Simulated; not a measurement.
WTe2 as a 2H monolayer, relaxed with r2SCAN. The sheet's in-plane cell has a = 3.560 Å, b = 3.560 Å (γ = 120.0°), and its outermost atoms lie 3.59 Å apart along the normal. W has 6 Te at 2.73 Å; Te has 3 W at 2.73 Å.

```
W Te
1.0
     3.56037    0.00000    0.00000
    -1.78019    3.08337    0.00000
     0.00000    0.00000   31.69871
W Te
1 2
Direct
  0.33333 0.66667 0.28392
  0.66667 0.33333 0.34048
  0.66667 0.33333 0.22737
```
Periodic in the plane only; c spans the vacuum.

The questions ask for values computed with an electronic-structure code on this geometry. Calculated for a static, non-magnetic cell.

Given (12×12×1 mesh): PBE gives a direct gap of 1.02 eV at K.

Q: What does LDA give for the gap (12×12×1 mesh)?

A: With LDA the gap is 1.01 eV and direct, at K. The gap differs by -0.01 eV from PBE's.

Q: Estimate the gap with PBE+SOC on 12×12×1.

A: The PBE+SOC gap is direct at K: 0.71 eV. The gap differs by -0.31 eV from PBE's.

Q: What does r2SCAN give for the gap (12×12×1 mesh)?

A: r2SCAN gives a direct gap of 1.11 eV at K. The gap differs by +0.09 eV from PBE's.

Only the levels marked +SOC include spin-orbit coupling.

Timing: 6 timed runs behind this (inputs of 3 atoms) took 5.7 to 18 s of wall time each (median 9.8 s), on 2 threads of AMD EPYC 7R13 (Zen 3), plus one NVIDIA H100 GPU for 3 of the runs. The hosts were shared, so the times are rough. The program was a development build.
